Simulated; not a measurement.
BeSnP2 as one 4-atom ordering (R3m) on the zincblende lattice, relaxed with r2SCAN, was run in a plane-wave code under altered settings. All numbers are computed, without spin polarisation but where a row says otherwise.

```
CELL_PARAMETERS angstrom
1.91885 1.10785 6.30084
-1.91885 1.10785 6.30084
0.00000 -2.21570 6.30084
ATOMIC_POSITIONS crystal
Be 0.00690 0.00690 0.00690
Sn 0.49238 0.49238 0.49238
P 0.36227 0.36227 0.36227
P 0.88845 0.88845 0.88845
```

The base run's other keys:
```yaml
kpoints:
  mp_grid: { grid: [6, 6, 6] }
hamiltonian:
  xc: r2scan
scf:
  occupations: { method: fixed }
  n_extra_bands: 5
```

It takes 8 iterations with 1997 plane waves at 500 eV and 32 k points, and leaves a mean stress of +0.01 GPa. The gap over this mesh is 0.772 eV. It ran on 4 threads of Arm Neoverse N1 (shared host).

Outcomes, with energy and stress as changes against the base:

| setting | outcome | ΔF (meV/atom) | Δ mean stress (GPa) | gap on the mesh (eV) | iterations | wall time |
| --- | --- | --- | --- | --- | --- | --- |
| kpoints.mp_grid.shift: [0, 0, 0.5] | converged, warned | -3.8 | -0.01 | 1.003 | 8 | 11 s |
| basis.ecutwfc: 900 | converged | -0.8 | 0.00 | 0.772 | 8 | 14 s |
| scf.occupations: fermi_dirac 0.2 | converged | -1.1 | +0.02 | 0.783 | 8 | 6.6 s |
| scf.eigensolver.kind: dense | refused | – | – | – | – | 0.46 s |
| scf.occupations: methfessel_paxton 0.001 | converged | 0.0 | 0.00 | 0.772 | 8 | 7 s |
| scf.n_extra_bands: 24 | converged | 0.0 | 0.00 | 0.772 | 7 | 9.3 s |
| scf.occupations: fermi_dirac 0.05 | converged | 0.0 | 0.00 | 0.772 | 8 | 6.5 s |
| scf.mixing.beta: 0.05 | converged | 0.0 | 0.00 | 0.772 | 10 | 7.7 s |
| scf.mixing.ndim: 1 | converged | 0.0 | 0.00 | 0.772 | 19 | 10 s |
| accuracy: low | converged | 0.0 | 0.00 | 0.772 | 8 | 6.1 s |
| scf.convergence.dr2_threshold: 0.0001 | converged, warned | 0.0 | 0.0 | 0.772 | 6 | 6.5 s |
| scf.occupations: cold 0.05 | converged | 0.0 | 0.00 | 0.772 | 8 | 6.9 s |
| scf.occupations: methfessel_paxton 0.2 | converged | 0.0 | 0.00 | 0.772 | 8 | 6.7 s |
| scf.mixing.beta: 1.9 | refused | – | – | – | – | 0.04 s |

A dash marks a value that wasn't obtained or can't be compared. Stress is positive in compression. Its mean hides that meshes of lower symmetry stress the axes unequally. The base took 6.8 s.

- kpoints.mp_grid.shift: [0, 0, 0.5]. The free energy moves by -3.8 meV an atom, the mean stress by -0.01 GPa and the gap on the mesh by +0.231 eV (to 1.003). The mesh breaks the crystal's symmetry, so the stress, and any force that symmetry no longer fixes, lose it too. The gap changes mostly because other points are sampled; a mesh that misses a band edge overestimates it. Warned: symmetry narrowed by mesh.
- scf.occupations: fermi_dirac 0.2. The free energy moves by -1.1 meV an atom, the mean stress by +0.02 GPa and the gap on the mesh by +0.011 eV (to 0.783). The term −TS is -4.7 meV an atom. The width begins to be felt.
- scf.eigensolver.kind: dense. The input is refused before any iteration. Error: memory limit exceeded: the `scf loop` phase needs 3.88 GiB against the run's memory maximum of 3.60 GiB; largest carriers: dense eigenproblem matrices 1.97 GiB, dense eigenproblem work in flight 1.29 GiB, unmodelled-tail allowance 0.36 GiB, ion tables 0.08 GiB, projector tables 0.08 GiB […]
- scf.convergence.dr2_threshold: 0.0001. It converges in 6 iterations against the base's 8. Even so loose a threshold leaves the results unchanged here, which can't be counted on. Warned: force scf threshold loose, stress scf threshold loose.
- scf.mixing.beta: 1.9. It is rejected at once. Error: invalid value for `scf.mixing.beta`: must be finite and in (0, 1]; got 1.9

Within 1 meV an atom, 0.1 GPa and 0.005 eV of the base stay: basis.ecutwfc: 900; scf.occupations: methfessel_paxton 0.001; scf.n_extra_bands: 24; scf.occupations: fermi_dirac 0.05; scf.mixing.beta: 0.05; scf.mixing.ndim: 1; accuracy: low; scf.convergence.dr2_threshold: 0.0001; scf.occupations: cold 0.05; scf.occupations: methfessel_paxton 0.2.

No spin-orbit coupling is included; it can move band edges with weight on the heavy atoms by tenths of an eV.
